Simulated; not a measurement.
Computed with an electronic-structure code, DFT PBE, scalar-relativistic, plane waves, PAW. All cells share a 420 eV cutoff and Γ-centred k meshes spaced at most about 0.3 Å⁻¹ (2π included). No spin polarisation.

These are static total energies at zero pressure.

Two forms of HfIn2Se5 were relaxed alike.

A.

```yaml
crystal:
  lattice:
    - [3.96679, 0.00000, 0.00000]
    - [-1.98339, 3.43534, 0.00000]
    - [0.00000, 0.00000, 17.75903]
  atoms:
    - { symbol: Hf, position: [0.00000, 0.00000, 0.00023] }
    - { symbol: In, position: [0.66667, 0.33333, 0.62087] }
    - { symbol: In, position: [0.33333, 0.66667, 0.38112] }
    - { symbol: Se, position: [0.00000, 0.00000, 0.69478] }
    - { symbol: Se, position: [0.66667, 0.33333, 0.47756] }
    - { symbol: Se, position: [0.00000, 0.00000, 0.30306] }
    - { symbol: Se, position: [0.33333, 0.66667, 0.08344] }
    - { symbol: Se, position: [0.66667, 0.33333, 0.91594] }
```

B.

```yaml
crystal:
  lattice:
    - [1.95921, 1.13115, 17.77000]
    - [-1.95921, 1.13115, 17.77000]
    - [0.00000, -2.26230, 17.77000]
  atoms:
    - { symbol: Hf, position: [0.00000, 0.00000, 0.00000] }
    - { symbol: In, position: [0.20234, 0.20234, 0.20234] }
    - { symbol: In, position: [0.79766, 0.79766, 0.79766] }
    - { symbol: Se, position: [0.50000, 0.50000, 0.50000] }
    - { symbol: Se, position: [0.89506, 0.89506, 0.89506] }
    - { symbol: Se, position: [0.10494, 0.10494, 0.10494] }
    - { symbol: Se, position: [0.69500, 0.69500, 0.69500] }
    - { symbol: Se, position: [0.30500, 0.30500, 0.30500] }
```

Question: Which form is favoured at zero pressure, and by what margin per atom?

Answer: A is lower, by 6 meV/atom. A has space group P3m1 (No. 156), 30.3 Å³/atom and a gap of 0.75 eV on its mesh; B has space group R-3m (No. 166), 29.5 Å³/atom and a gap of 0.23 eV. Counting Se atoms around Hf and In (those within 1.25 times the shortest such distance or 1.15 times the sum of covalent radii; a plus sign parts nearer from farther groups; a slash parts the counts of unlike sites), A has Hf 6, In 4/6 and B has Hf 6, In 3+3. Both come from invented guesses.

No dispersion correction is applied, so the spacing and binding between layers, chains or molecules are poorly described (P3m1, R-3m), and this can change margins and order among such cells. Spin–orbit coupling, which can matter for Hf, is left out. Kohn–Sham gaps at this level usually fall short of measured ones. Cells relaxed within their symmetry can be saddle points.
